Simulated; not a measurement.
# How the conductance of Co/graphene/Cu changes with thickness

Wanted: T(E), the conductance and its decay constant for Co/graphene/Cu. The lower electrode is Co hcp(0001), the upper one Cu fcc(111); the barrier is graphene sheets (three sheets in the relaxed core). In the first transport cell, after relaxation, the nearest pair of electrode and barrier is Co–C at 2.95 Å, along the normal, too long for a bond, at the lower face and Cu–C at 3.15 Å, along the normal, too long for a bond, at the upper one. A gap without bonds adds to the barrier. Graphene on such metals has a near and a far binding minimum; the relaxation kept the one next to its start, and the other wasn't searched. All share a net of side 2.46 Å, which strains the lower electrode by -1.2 %, the upper one by -4.2 % and the barrier by +0.0 %, against typed lattice constants near PBE's. The first steps treat the bulk electrodes alone.

Method: PBE+D3(BJ) DFT, plane waves, PAW files, in the first sound run; inputs show where later runs differ.

### Step 1. Starting point

The structure is hexagonal, space group P6_3/mmc (No. 194). Conventional cell: a = 2.460 Å, b = 2.460 Å, c = 4.064 Å, α = 90.00°, β = 90.00°, γ = 120.00°. Co has 12 Co at 2.46 to 2.48 Å nearest.

### Step 2. Layer spacing of the electrode, 2 atoms, electrode Co hcp(0001)

The electrode is held to the junction's net and relaxed along the normal; its spacing is used for the ideal lead layers.

input.yaml reads:

```yaml
crystal:
  lattice:
    - [2.46, 0.0, 0.0]
    - [-1.23, 2.1304224933, 0.0]
    - [0.0, 0.0, 4.0639879518]
  atoms:
    - { symbol: Co, position: [0.0, 0.0, 0.0], spin: 1.7 }
    - { symbol: Co, position: [0.3333333333, 0.6666666667, 0.5], spin: 1.7 }
magnetization:
  spin_polarized: true
kpoints:
  mp_grid: { grid: [18, 18, 8] }
scf:
  occupations: { method: fermi_dirac, width: 0.1 }
  max_iter: 150
hamiltonian:
  xc: pbe
  dispersion: d3bj
relax:
  f_tol: 0.01
  max_steps: 40
  cell: { fix: [a, b, angles] }
```

Started as:

```sh
dft run input.yaml --threads 4 --pin off --max-ram 10240MiB --backend cpu --events-out ev --progress --plain --runs-dir out
```

Numbers of over 12 decimals in the logs are rounded to 6 here.

Log:

```text
Engine: dft, aarch64-unknown-linux-gnu
Pseudopotentials: kind: paw
Pseudopotential: Co, paw, valence charge 17, recommended cutoff 420 eV (normal), Co.paw
Functional definition: PBE
  parameter kappa = 0.804
  parameter beta = 0.066725
  exchange = pbe_x(kappa = kappa, mu = beta*pi^2/3)
  correlation = pbe_c(beta = beta)
Crystal: 2 atoms, lattice volume = 21.299 Å³
Basis set: ecut = 420 eV, 391 PW (Γ), exchange–correlation on 36×36×60 points (8 copies of the dense FFT grid, shifted against one another)
Bands: 23, of which v1, the nominal top of the filled ones, is band 17 counted from 1 (16 counted from 0)
Symmetry: 24 space group operations
Space group: P63/mmc (ITA 194), of the structure as read, at distance tolerance 2.8e-5 Å
Magnetic group: BNS 194.263 (UNI 1493), of the structure as read, at distance tolerance 2.8e-5 Å
k-points: 185 of 2592
Non-local potential: Co, projectors of the file, l = 0: 3, l = 1: 2, l = 2: 3, l = 3: 1
PAW form: soft (Blöchl's): semilocal exchange-correlation on the pseudo side does not see the compensation charge
PAW one-centre angular grid: Co, 590 points (default); XC on 64 Gauss nodes
Initial density: superposition of atomic densities (chi_scale 0.1, normalization cell)
Starting moments: Σ|m| = 3.4 μB on 2 of 2 sites
Initial wavefunctions: pseudopotential atomic-orbital guess
Functional: x = pbe(κ = 0.804, μ = 0.219515), c = pbe(β = 0.066725)
SCF iter   1: F=—  HF=-10252.531084 eV  |F-HF|=—  |Δ(HF+E_count)|=         —  Δρ=1.04e-1 (↑3.93e-2 ↓1.04e-1)  dr2=2.49e0  dr2_m=2.11e-1  M=3.240 μB ∫|m|=3.366 μB  β_m=0.30  ethr=3.10e-3  ⟨swp⟩=4.7  Hψ=31109  notcnv=0
Mixer restart at iter 1: flushing history
preconditioner: auto → none  [metal: Δε(μ)=0.004 eV  Ē_g=9.264 eV  σ=0.100 eV  W_gap=0.01  n_scr=8 (ndim 8)  ℏωp=34.1 eV  f_vac=0.000  D(μ)=2.09/eV (n_scr^D=22)  sad-step TF]
SCF iter   2: F=—  HF=-10251.757303 eV  |F-HF|=—  |Δ(HF+E_count)|=   7.74e-1  Δρ=4.57e-2 (↑2.01e-2 ↓4.57e-2)  dr2=1.63e-1  dr2_m=1.95e-1  M=3.285 μB ∫|m|=3.452 μB  β_m=0.37  ethr=3.10e-3  ⟨swp⟩=2.6  Hψ=16220  notcnv=0  defer=42
SCF iter   3: F=—  HF=-10252.420381 eV  |F-HF|=—  |Δ(HF+E_count)|=         —  Δρ=3.04e-2 (↑3.04e-2 ↓1.86e-2)  dr2=1.35e-2  dr2_m=1.14e-1  M=3.320 μB ∫|m|=3.543 μB  β_m=0.37  ethr=4.80e-4  ⟨swp⟩=2.1  Hψ=11152  notcnv=0  defer=42
Mixer restart at iter 3: flushing history
SCF iter   4: F=—  HF=-10252.776275 eV  |F-HF|=—  |Δ(HF+E_count)|=   3.56e-1  Δρ=1.92e-2 (↑1.92e-2 ↓9.21e-3)  dr2=1.07e-2  dr2_m=3.88e-2  M=3.282 μB ∫|m|=3.530 μB  β_m=0.63  ethr=3.97e-5  ⟨swp⟩=2.5  Hψ=16621  notcnv=0  defer=42
SCF iter   5: F=—  HF=-10253.148161 eV  |F-HF|=—  |Δ(HF+E_count)|=   3.72e-1  Δρ=3.18e-3 (↑3.18e-3 ↓2.66e-3)  dr2=4.91e-3  dr2_m=2.91e-4  M=3.215 μB ∫|m|=3.515 μB  β_m=0.82  ethr=3.14e-5  ⟨swp⟩=2.0  Hψ=17399  notcnv=0  defer=42
SCF iter   6: F=—  HF=-10253.172969 eV  |F-HF|=—  |Δ(HF+E_count)|=   2.48e-2  Δρ=2.55e-3 (↑2.55e-3 ↓1.61e-3)  dr2=1.87e-3  dr2_m=4.86e-5  M=3.196 μB ∫|m|=3.511 μB  β_m=0.57  ethr=1.44e-5  ⟨swp⟩=2.0  Hψ=17676  notcnv=0  defer=43
SCF iter   7: F=—  HF=-10253.172139 eV  |F-HF|=—  |Δ(HF+E_count)|=   8.30e-4  Δρ=6.22e-4 (↑2.74e-4 ↓6.22e-4)  dr2=8.76e-5  dr2_m=1.46e-5  M=3.197 μB ∫|m|=3.511 μB  β_m=0.53  ethr=5.50e-6  ⟨swp⟩=2.3  Hψ=13380  notcnv=0  defer=42
SCF iter   8: F=—  HF=-10253.172262 eV  |F-HF|=—  |Δ(HF+E_count)|=   1.23e-4  Δρ=4.39e-4 (↑2.66e-4 ↓4.39e-4)  dr2=5.87e-5  dr2_m=3.71e-6  M=3.197 μB ∫|m|=3.511 μB  β_m=0.77  ethr=2.58e-7  ⟨swp⟩=1.0  Hψ=8585  notcnv=0  defer=42
SCF iter   9: F=—  HF=-10253.172350 eV  |F-HF|=—  |Δ(HF+E_count)|=   8.79e-5  Δρ=4.07e-5 (↑1.93e-5 ↓4.07e-5)  dr2=4.11e-7  dr2_m=5.85e-8  M=3.195 μB ∫|m|=3.511 μB  β_m=0.82  ethr=1.73e-7  ⟨swp⟩=2.1  Hψ=12079  notcnv=0  defer=42
SCF iter  10: F=—  HF=-10253.172351 eV  |F-HF|=—  |Δ(HF+E_count)|=   1.46e-6  Δρ=4.17e-6 (↑4.17e-6 ↓3.89e-6)  dr2=3.05e-9  dr2_m=1.47e-9  M=3.195 μB ∫|m|=3.510 μB  β_m=0.91  ethr=1.21e-9  ⟨swp⟩=2.0  Hψ=14804  notcnv=0  defer=42
SCF iter  11: F=-10253.172351 eV  HF=-10253.172351 eV  |F-HF|=1.51e-10  |Δ(HF+E_count)|=   8.67e-9  Δρ=1.25e-6 (↑1.03e-6 ↓1.25e-6)  dr2=2.91e-10  dr2_m=5.78e-12  M=3.195 μB ∫|m|=3.510 μB  ethr=8.96e-12  ⟨swp⟩=1.7  Hψ=23531  notcnv=0
SCF 1 converged in 11 iterations: F = -10253.172351 eV  dr2 = 2.91e-10
  greatest PAW one-centre occupation: 1.001 electrons in one spin orbital (limit 2), on the Co atom at site 1 (counted from 0), in its partial waves of l = 1
relax step   1: F+E_penalty+E_count = -10253.17235099 eV  Δ(F+E_penalty+E_count) = +0.000e0 eV  max|allowed force component| = 3.469e-17 eV/Å  Δτ_max = 0.0000 Å  P = -1.944 GPa  Ω = 21.299 Å³  fix = [a, b, alpha, beta, gamma]  reactions: a +0.150, b +0.150 GPa  (11 SCF iters, dr2 threshold 1.00e-7 eV, accepted)
Crystal: 2 atoms, lattice volume = 21.155 Å³
Initial density: handed on by an earlier stage of this run
Starting moments: Σ|m| = 3.4 μB on 2 of 2 sites; this step starts from the density that it was given
Initial wavefunctions: those handed on with the density
iter 1 solved again at ethr=2.90e-6 eV; its pass at ethr=3.10e-3 eV (dr2=9.86e-4 eV) is discarded
SCF iter   1: F=—  HF=-10253.176872 eV  |F-HF|=—  |Δ(HF+E_count)|=         —  Δρ=1.95e-3 (↑1.95e-3 ↓9.77e-4)  dr2=9.90e-4  dr2_m=9.66e-5  M=3.185 μB ∫|m|=3.498 μB  β_m=0.65  ethr=2.90e-6  ⟨swp⟩=1.6  Hψ=41168  notcnv=0
preconditioner: auto → none  [metal: Δε(μ)=0.023 eV  Ē_g=9.728 eV  σ=0.100 eV  W_gap=0.06  n_scr=2 (ndim 8)  ℏωp=34.3 eV  f_vac=0.000  D(μ)=1.73/eV (n_scr^D=22)]
SCF iter   2: F=—  HF=-10253.176856 eV  |F-HF|=—  |Δ(HF+E_count)|=   1.57e-5  Δρ=1.93e-3 (↑1.93e-3 ↓1.83e-3)  dr2=1.42e-3  dr2_m=4.53e-6  M=3.187 μB ∫|m|=3.500 μB  β_m=0.30  ethr=2.90e-6  ⟨swp⟩=2.0  Hψ=14931  notcnv=0
SCF iter   3: F=—  HF=-10253.176535 eV  |F-HF|=—  |Δ(HF+E_count)|=   3.21e-4  Δρ=5.30e-4 (↑2.14e-4 ↓5.30e-4)  dr2=1.94e-5  dr2_m=1.96e-5  M=3.185 μB ∫|m|=3.498 μB  β_m=0.66  ethr=2.90e-6  ⟨swp⟩=2.3  Hψ=13190  notcnv=0
SCF iter   4: F=—  HF=-10253.176735 eV  |F-HF|=—  |Δ(HF+E_count)|=   1.99e-4  Δρ=2.72e-4 (↑8.65e-5 ↓2.72e-4)  dr2=1.69e-5  dr2_m=2.34e-6  M=3.183 μB ∫|m|=3.496 μB  β_m=0.83  ethr=5.70e-8  ⟨swp⟩=2.0  Hψ=14912  notcnv=0
SCF iter   5: F=—  HF=-10253.176776 eV  |F-HF|=—  |Δ(HF+E_count)|=   4.17e-5  Δρ=5.14e-5 (↑1.60e-5 ↓5.14e-5)  dr2=1.78e-7  dr2_m=1.57e-7  M=3.181 μB ∫|m|=3.495 μB  β_m=0.87  ethr=4.96e-8  ⟨swp⟩=2.5  Hψ=15612  notcnv=0
[...]
preconditioner: auto → none  [metal: Δε(μ)=0.005 eV  Ē_g=9.784 eV  σ=0.100 eV  W_gap=0.01  n_scr=2 (ndim 8)  ℏωp=34.4 eV  f_vac=0.000  D(μ)=1.70/eV (n_scr^D=22)]
SCF iter   2: F=—  HF=-10253.178816 eV  |F-HF|=—  |Δ(HF+E_count)|=   1.03e-5  Δρ=2.38e-3 (↑2.38e-3 ↓2.28e-3)  dr2=2.17e-3  dr2_m=6.32e-6  M=3.170 μB ∫|m|=3.480 μB  β_m=0.30  ethr=4.38e-6  ⟨swp⟩=2.0  Hψ=15416  notcnv=0
SCF iter   3: F=—  HF=-10253.178326 eV  |F-HF|=—  |Δ(HF+E_count)|=   4.90e-4  Δρ=6.68e-4 (↑2.85e-4 ↓6.68e-4)  dr2=2.74e-5  dr2_m=3.36e-5  M=3.168 μB ∫|m|=3.478 μB  β_m=0.66  ethr=4.38e-6  ⟨swp⟩=2.3  Hψ=12982  notcnv=0
SCF iter   4: F=—  HF=-10253.178638 eV  |F-HF|=—  |Δ(HF+E_count)|=   3.12e-4  Δρ=3.38e-4 (↑1.05e-4 ↓3.38e-4)  dr2=2.55e-5  dr2_m=3.77e-6  M=3.165 μB ∫|m|=3.476 μB  β_m=0.83  ethr=8.05e-8  ⟨swp⟩=2.0  Hψ=14911  notcnv=0
SCF iter   5: F=—  HF=-10253.178701 eV  |F-HF|=—  |Δ(HF+E_count)|=   6.26e-5  Δρ=5.35e-5 (↑2.12e-5 ↓5.35e-5)  dr2=1.68e-7  dr2_m=1.71e-7  M=3.163 μB ∫|m|=3.474 μB  β_m=0.86  ethr=7.50e-8  ⟨swp⟩=2.5  Hψ=15828  notcnv=0
SCF iter   6: F=-10253.178701 eV  HF=-10253.178701 eV  |F-HF|=1.26e-7  |Δ(HF+E_count)|=   8.84e-7  Δρ=2.39e-5 (↑2.39e-5 ↓1.78e-5)  dr2=1.92e-7  dr2_m=7.10e-9  M=3.163 μB ∫|m|=3.473 μB  ethr=4.93e-10  ⟨swp⟩=2.7  Hψ=32393  notcnv=0
SCF 3 converged in 6 iterations: F = -10253.178701 eV  dr2 = 1.92e-7
relax step   3: F+E_penalty+E_count = -10253.17870130 eV  Δ(F+E_penalty+E_count) = -1.924e-3 eV  max|allowed force component| = 3.701e-17 eV/Å  Δτ_max = 0.0000 Å  P = +1.350 GPa  Ω = 20.982 Å³  energy of the carried Pulay correction = +3.669e-4 eV  fix = [a, b, alpha, beta, gamma]  reactions: a +1.931, b +1.931 GPa  (6 SCF iters, dr2 threshold 2.00e-7 eV, accepted)
[...]
relax step   4: F+E_penalty+E_count = -10253.17869650 eV  Δ(F+E_penalty+E_count) = +4.795e-6 eV  max|allowed force component| = 1.850e-17 eV/Å  Δτ_max = 0.0000 Å  P = +1.255 GPa  Ω = 20.991 Å³  energy of the carried Pulay correction = +3.566e-4 eV  fix = [a, b, alpha, beta, gamma]  reactions: a +1.880, b +1.880 GPa  (5 SCF iters, dr2 threshold 8.86e-8 eV, accepted)
Basis set: ecut = 420 eV, 391 PW (Γ), exchange–correlation on 36×36×54 points (8 copies of the dense FFT grid, shifted against one another)
Initial wavefunctions: pseudopotential atomic-orbital guess (no wavefunctions were taken with the density)
iter 1 solved again at ethr=5.88e-9 eV; its pass at ethr=3.10e-3 eV (dr2=2.00e-6 eV) is discarded
SCF iter   1: F=—  HF=-10253.178377 eV  |F-HF|=—  |Δ(HF+E_count)|=         —  Δρ=6.75e-5 (↑6.22e-5 ↓6.75e-5)  dr2=7.28e-7  dr2_m=3.51e-8  M=3.164 μB ∫|m|=3.474 μB  β_m=0.65  ethr=5.88e-9  ⟨swp⟩=3.7  Hψ=58430  notcnv=0
SCF iter   2: F=—  HF=-10253.178377 eV  |F-HF|=—  |Δ(HF+E_count)|=   3.33e-8  Δρ=2.56e-5 (↑2.56e-5 ↓1.81e-5)  dr2=2.06e-7  dr2_m=1.28e-8  M=3.164 μB ∫|m|=3.474 μB  β_m=0.50  ethr=2.14e-9  ⟨swp⟩=2.2  Hψ=14028  notcnv=0
SCF iter   3: F=—  HF=-10253.178377 eV  |F-HF|=—  |Δ(HF+E_count)|=   7.13e-8  Δρ=2.42e-5 (↑2.42e-5 ↓1.96e-5)  dr2=1.33e-7  dr2_m=3.52e-9  M=3.164 μB ∫|m|=3.474 μB  β_m=0.45  ethr=6.05e-10  ⟨swp⟩=2.0  Hψ=14846  notcnv=0
SCF iter   4: F=—  HF=-10253.178377 eV  |F-HF|=—  |Δ(HF+E_count)|=   2.01e-8  Δρ=3.57e-6 (↑1.46e-6 ↓3.57e-6)  dr2=3.44e-9  dr2_m=4.05e-10  M=3.164 μB ∫|m|=3.474 μB  β_m=0.73  ethr=3.92e-10  ⟨swp⟩=2.3  Hψ=12639  notcnv=0
SCF iter   5: F=—  HF=-10253.178377 eV  |F-HF|=—  |Δ(HF+E_count)|=   3.01e-8  Δρ=2.32e-6 (↑4.57e-7 ↓2.32e-6)  dr2=8.82e-10  dr2_m=2.24e-10  M=3.164 μB ∫|m|=3.474 μB  β_m=0.86  ethr=1.01e-11  ⟨swp⟩=2.2  Hψ=13526  notcnv=0
SCF iter   6: F=—  HF=-10253.178377 eV  |F-HF|=—  |Δ(HF+E_count)|=   3.98e-9  Δρ=1.06e-6 (↑1.06e-6 ↓6.27e-7)  dr2=2.66e-10  dr2_m=9.46e-12  M=3.164 μB ∫|m|=3.474 μB  β_m=0.93  ethr=2.59e-12  ⟨swp⟩=2.0  Hψ=15157  notcnv=0
SCF iter   7: F=—  HF=-10253.178377 eV  |F-HF|=—  |Δ(HF+E_count)|=  6.91e-11  Δρ=3.60e-7 (↑3.60e-7 ↓2.78e-7)  dr2=4.47e-11  dr2_m=4.46e-13  M=3.164 μB ∫|m|=3.474 μB  β_m=0.90  ethr=1.00e-12  ⟨swp⟩=2.3  Hψ=11444  notcnv=0
SCF iter   8: F=—  HF=-10253.178377 eV  |F-HF|=—  |Δ(HF+E_count)|=  2.00e-11  Δρ=4.85e-8 (↑4.85e-8 ↓3.94e-8)  dr2=9.70e-13  dr2_m=6.96e-15  M=3.164 μB ∫|m|=3.474 μB  β_m=0.95  ethr=1.00e-12  ⟨swp⟩=1.0  Hψ=8515  notcnv=0
SCF iter   9: F=-10253.178377 eV  HF=-10253.178377 eV  |F-HF|=3.64e-12  |Δ(HF+E_count)|=  1.82e-12  Δρ=1.96e-8 (↑1.17e-8 ↓1.96e-8)  dr2=1.43e-13  dr2_m=3.80e-15  M=3.164 μB ∫|m|=3.474 μB  ethr=1.00e-12  ⟨swp⟩=3.3  Hψ=30518  notcnv=0
SCF 5 converged in 9 iterations: F = -10253.178377 eV  dr2 = 1.43e-13
relax step   5: F+E_penalty+E_count = -10253.17837724 eV  Δ(F+E_penalty+E_count) = +3.193e-4 eV  max|allowed force component| = 1.041e-17 eV/Å  Δτ_max = 0.0000 Å  P = +1.240 GPa  Ω = 20.991 Å³  fix = [a, b, alpha, beta, gamma]  reactions: a +1.872, b +1.872 GPa  stress off target by 2.24e-2 GPa on what of the cell is left free  SCF on the basis re-selected at this cell (its energy is not comparable with the rows above)  (9 SCF iters)
basis re-selected at this cell: Δ(F+E_penalty+E_count) = +3.193e-4 eV, ΔP = -0.015 GPa vs the last step (what re-selecting the basis moved, of the pressure what is left beyond the Pulay correction that the steps carried, after the strain that the cell walked since its last selection, with what the two solves' SCF thresholds leave and, on support functions, any second-order correction that the steps lacked; it is no measure of the basis error at this ecutwfc). The dense FFT grid was sized anew with the basis: this SCF ran on 18×18×27 points, the steps before it on 18×18×30, so part of this shift can come from that change (see relax.cell in the input reference). [rest of the remark cut]
SCF converged after 9 iterations
Magnetization: 3.1641 μB (18.5820 up, 15.4180 down)
Absolute magnetization: 3.4752 μB (∫|ρ↑−ρ↓|, with the PAW one-centre terms)
Spin contamination: 0.0519 ħ² per cell (⟨S²⟩ above its minimum at these occupations)
Per-site moments (μB) at R_I (Å): [(1.653484, 1.012742), (1.653484, 1.012742)]
Free energy (F): -10253.178377 eV
Harris-Foulkes:  -10253.178377 eV  (|F-HF|=3.64e-12)
Internal energy: -10253.120182 eV  (E = F + TS)
E sigma→0 (E₀):  -10253.149280 eV
Entropy (-TS):   -0.058195 eV (-29.097 meV/atom)
Fermi energy:    19.456010 eV
--- Per-component energies (eV) ---
  E_band       = -463.521196
  E_kinetic    = 909.463576
  E_local      = -5569.777002  (includes V_loc(G=0)·N_el)
  E_nonlocal   = 908.109472
  E_hartree    = 2338.811135
  E_xc         = -318.800124
  E_vxc        = -411.452350  (∫ρ·V_xc dr)
  E_paw        = -3030.498793  (= ΣΔE_a)
  E_vpaw       = -977.487296  (= ΣTr[D̂ρ^β])
  E_aug_tail   = 0.000171  (compensation charges beyond the density's cutoff)
  E_ewald      = -5489.565520
  E_disp       = -0.863097  (pairwise vdW)
  E_smearing   = -0.058195  (= −TS)
  E_closure    = -0.000000  (closes the sum)
  Σ components = -10253.178377   (vs F -10253.178377, Δ=0.00e0)
--- Forces (eV/Å), atoms counted from 1 ---
  atom   1  Co     0.00000000    -0.00000000     0.00000000
  atom   2  Co     0.00000000     0.00000000    -0.00000000
  max |Σ_I F_I| component: 0.00e0 eV/Å
--- Stress (GPa, compression-positive) ---
        1.871786       0.000000      -0.000000
        0.000000       1.871786      -0.000000
       -0.000000      -0.000000      -0.022395
  P = ⅓ Tr σ = 1.2404 GPa (12.404 kbar)
--- Relaxed structure (4 steps of the walk, 4 accepted, 1 SCFs on fresh bases) ---
  F+E_penalty+E_count = -10253.17837724 eV   max|allowed force component| = 1.041e-17 eV/Å   (the final SCF, on the basis selected at the relaxed cell)
  cell:  # Å, volume = 20.9908 Å³
    - [2.460000, 0, 0.0]
    - [-1.230000, 2.130422, 0.0]
    - [0.0, 0.0, 4.005235]
  atoms:
    - { symbol: Co, position: [9.251858539620035e-18, -5.088522196306339e-17, 0.0] }
    - { symbol: Co, position: [0.333333, 0.666667, 0.500000] }
```

Elapsed: 14 s, on 4 threads of Arm Neoverse V1, shared host; peak memory 0.43 GiB.

The steps of the relaxation:

| step | energy less that of the first step (eV) | largest force component (eV/Å) | pressure (GPa) | volume (Å³) |
| --- | --- | --- | --- | --- |
| 1 | 0.0000 | 0.0000 | -1.94 | 21.30 |
| 2 | -0.0044 | 0.0000 | -0.50 | 21.15 |
| 3 | -0.0064 | 0.0000 | 1.35 | 20.98 |
| 4 | -0.0063 | 0.0000 | 1.26 | 20.99 |
| 5* | -0.0060 | 0.0000 | 1.24 | 20.99 |

Relaxation steps marked * repeat the geometry before them on a plane-wave basis chosen anew for their cell, so energy and pressure can jump there.

Forces are held to the 24 operations that the run works with; a distortion that breaks them can't arise in this run.

| conventional cell, symmetrised | before | after | change |
| --- | --- | --- | --- |
| a (Å) | 2.460 | 2.460 | -0.0 % |
| b (Å) | 2.460 | 2.460 | -0.0 % |
| c (Å) | 4.064 | 4.005 | -1.4 % |
| volume (Å³/atom) | 10.65 | 10.50 | -1.4 % |

Final coordinates:

```cif
data_structure
_symmetry_space_group_name_H-M 'P 1'
_symmetry_Int_Tables_number 1
_cell_length_a 2.4600
_cell_length_b 2.4600
_cell_length_c 4.0052
_cell_angle_alpha 90.000
_cell_angle_beta 90.000
_cell_angle_gamma 120.000
_cell_volume 20.99
loop_
_atom_site_label
_atom_site_type_symbol
_atom_site_fract_x
_atom_site_fract_y
_atom_site_fract_z
_atom_site_occupancy
Co1 Co 0.00000 0.00000 0.00000 1
Co2 Co 0.33333 0.66667 0.50000 1
```

Numbers from this step:

- free energy: -10253.1784 eV
- Fermi energy: 19.46 eV
- magnetization: 3.164 μB
- absolute magnetization: 3.475 μB
- pressure: 1.240 GPa

(Part 1 of 6 ends here.)

[Logs are printed without paths, hosts, clocks, repeated set-up lines and the standing remarks that a program may print on its own settings, such as how far it seeks lower states.]

[Hosts, paths, dates, database ids (printed as entryN), source tags and the programs' standing remarks are cut or masked in the printed files.]
